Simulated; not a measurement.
Input

```yaml
crystal:
  lattice:
    - [2.6775346358, 0.0, 0.0]
    - [-1.3387673179, 2.3188130141, 0.0]
    - [0.0, 0.0, 4.2181251197]
  atoms:
    - { symbol: Ru, position: [0.3333333333, 0.6666666667, 0.25] }
    - { symbol: Ru, position: [0.6666666667, 0.3333333333, 0.75] }
hamiltonian:
  xc: lda
  pseudopotentials:
    kind: paw_fr
    paw:
      Ru: "pseudopotentials/Ru.paw"
basis:
  ecutwfc: 420
  fft_grid_basis: typed
kpoints:
  mp_grid: { grid: [13, 13, 8], shift: [0, 0, 0] }
magnetization:
  noncollinear: true
  spin_orbit: true
scf:
  occupations: { method: fermi_dirac, width: 0.1 }
```

and its output:

```
Warning: the record states the generating functional pbe (its physics header spells it `PBE`), which answers neither for hamiltonian.xc's functional nor for the lda family's — results may be inconsistent (PPs are generated against a specific XC)
Engine: dft, x86_64-unknown-linux-gnu
Pseudopotentials: kind: paw_fr
Pseudopotential: Ru, paw_fr, valence charge 16, recommended cutoff 420 eV (normal) 
Functional definition: SPW92
  exchange = slater_x
  correlation = pw_c
non-collinear run that drives no moment, with spin-orbit: no starting moment large enough to seed its density (crystal.atoms[].spin), no starting occupations that ask for one, no magnetisation constraint and no magnetic field, so the semilocal B_xc is pinned to zero
Crystal: 2 atoms, lattice volume = 26.189 Å³
Basis set: ecut = 420 eV, 537 PW (Γ)
Bands: 40, of which v1, the nominal top of the filled ones, is band 32 counted from 1 (31 counted from 0)
Symmetry: 24 space group operations + 24 with time reversal
Magnetic group: BNS 194.264 (UNI 1494), of the structure as read, at distance tolerance 3.0e-5 Å
k-points: 105 of 1352
Projection manifold: j_resolved (fully-relativistic pseudo-atomic orbitals)
Non-local potential: Ru, projectors of the file, l = 0: 3, l = 1: 4, l = 2: 4, l = 3: 2
PAW form: soft (Blöchl's): semilocal exchange-correlation on the pseudo side does not see the compensation charge
PAW frozen core: Ru, regenerated for the run's functional, and the local potential with it (the file was generated under x = pbe(κ = 0.804, μ = 0.2195149727645171), c = pbe(β = 0.06672455060314922))
PAW one-centre angular grid: Ru, 590 points (default); XC on 64 Gauss nodes
Initial density: superposition of atomic densities (chi_scale 0.1, normalization cell)
Initial wavefunctions: pseudopotential atomic-orbital guess
Functional: x = slater, c = lda
SCF iter   1: F=—  HF=-11521.152837 eV  |F-HF|=—  |Δ(HF+E_count)|=         —  Δρ=1.32e-1  dr2=4.31e0  dr2_m=0.00e0 (ungated)  ethr=3.10e-3  |M|=0.00e0 ∫|m|=0.00e0 μB  |m|>n=0.0e0 m-floor=0.0e0 τ_xc=0.0e0  β_m=0.30  ⟨swp⟩=7.8  Hψ=10068  notcnv=0
SCF iter   2: F=—  HF=-11520.297196 eV  |F-HF|=—  |Δ(HF+E_count)|=   8.56e-1  Δρ=8.76e-2  dr2=1.87e0  dr2_m=0.00e0 (ungated)  ethr=3.10e-3  |M|=0.00e0 ∫|m|=0.00e0 μB  |m|>n=0.0e0 m-floor=0.0e0 τ_xc=0.0e0  β_m=0.58  ⟨swp⟩=2.2  Hψ=3702  notcnv=0
SCF iter   3: F=—  HF=-11519.648048 eV  |F-HF|=—  |Δ(HF+E_count)|=   6.49e-1  Δρ=1.03e-2  dr2=1.07e-2  dr2_m=0.00e0 (ungated)  ethr=3.10e-3  |M|=0.00e0 ∫|m|=0.00e0 μB  |m|>n=0.0e0 m-floor=0.0e0 τ_xc=0.0e0  β_m=0.76  ⟨swp⟩=6.7  Hψ=15511  notcnv=0  defer=244
automatic band count: the SCF goes on with 48 bands, as 40 were too few: the levels above may hold too much charge
SCF iter   4: F=—  HF=-11519.658415 eV  |F-HF|=—  |Δ(HF+E_count)|=   1.04e-2  Δρ=2.28e-3  dr2=1.20e-3  dr2_m=0.00e0 (ungated)  ethr=3.33e-5  |M|=0.00e0 ∫|m|=0.00e0 μB  |m|>n=0.0e0 m-floor=0.0e0 τ_xc=0.0e0  β_m=0.82  ⟨swp⟩=2.5  Hψ=4683  notcnv=0  defer=440
SCF iter   5: F=—  HF=-11519.658032 eV  |F-HF|=—  |Δ(HF+E_count)|=   3.83e-4  Δρ=1.85e-4  dr2=3.92e-6  dr2_m=0.00e0 (ungated)  ethr=3.74e-6  |M|=0.00e0 ∫|m|=0.00e0 μB  |m|>n=0.0e0 m-floor=0.0e0 τ_xc=0.0e0  β_m=0.73  ⟨swp⟩=2.0  Hψ=3104  notcnv=0  defer=440
SCF iter   6: F=—  HF=-11519.658029 eV  |F-HF|=—  |Δ(HF+E_count)|=   2.23e-6  Δρ=2.41e-5  dr2=1.04e-7  dr2_m=0.00e0 (ungated)  ethr=1.22e-8  |M|=0.00e0 ∫|m|=0.00e0 μB  |m|>n=0.0e0 m-floor=0.0e0 τ_xc=0.0e0  β_m=0.80  ⟨swp⟩=2.2  Hψ=3813  notcnv=0  defer=440
SCF iter   7: F=-11519.658029 eV  HF=-11519.658029 eV  |F-HF|=1.28e-9  |Δ(HF+E_count)|=   2.54e-8  Δρ=3.25e-6  dr2=2.25e-9  dr2_m=0.00e0 (ungated)  ethr=3.13e-10  |M|=0.00e0 ∫|m|=0.00e0 μB  |m|>n=0.0e0 m-floor=0.0e0 τ_xc=0.0e0  ⟨swp⟩=2.1  Hψ=4652  notcnv=0
SCF 1 converged in 7 iterations: F = -11519.658029 eV  dr2 = 2.25e-9
SCF converged after 7 iterations
Magnetization: |M| = 0.0000 μB,  M = (+0.0000, +0.0000, +0.0000) μB
Absolute magnetization: 0.0000 μB (∫|m|)
  site 0: m = (+0.0000, +0.0000, +0.0000) μB, |m| = 0.0000 μB  (R = 1.08 Å)
  site 1: m = (+0.0000, +0.0000, +0.0000) μB, |m| = 0.0000 μB  (R = 1.08 Å)
Free energy (F): -11519.658029 eV
Harris-Foulkes:  -11519.658029 eV  (|F-HF|=1.28e-9)
Internal energy: -11519.606768 eV  (E = F + TS)
E sigma→0 (E₀):  -11519.632399 eV
Entropy (-TS):   -0.051261 eV (-25.631 meV/atom)
Fermi energy:    24.319750 eV
--- Per-component energies (eV) ---
  E_band       = -84.837909
  E_kinetic    = 1031.212584
  E_local      = -2449.785778  (includes V_loc(G=0)·N_el)
  E_nonlocal   = 696.143558
  E_hartree    = 783.231713
  E_xc         = -380.240196
  E_vxc        = -479.343031  (∫ρ·V_xc dr)
  E_paw        = -6685.166906  (= ΣΔE_a)
  E_vpaw       = -449.530616  (= ΣTr[D̂ρ^β])
  E_aug_tail   = -0.000507  (compensation charges beyond the density's cutoff)
  E_ewald      = -4516.149953
  E_core_change = 1.148717  (= ΣΔE_core)
  E_smearing   = -0.051261  (= −TS)
  E_closure    = 0.000000  (closes the sum)
  Σ components = -11519.658029   (vs F -11519.658029, Δ=0.00e0)
```

Run time: the run behind this (2 atoms in its input) needed 17 s of wall time on one thread (processor not recorded). The program was a development build.
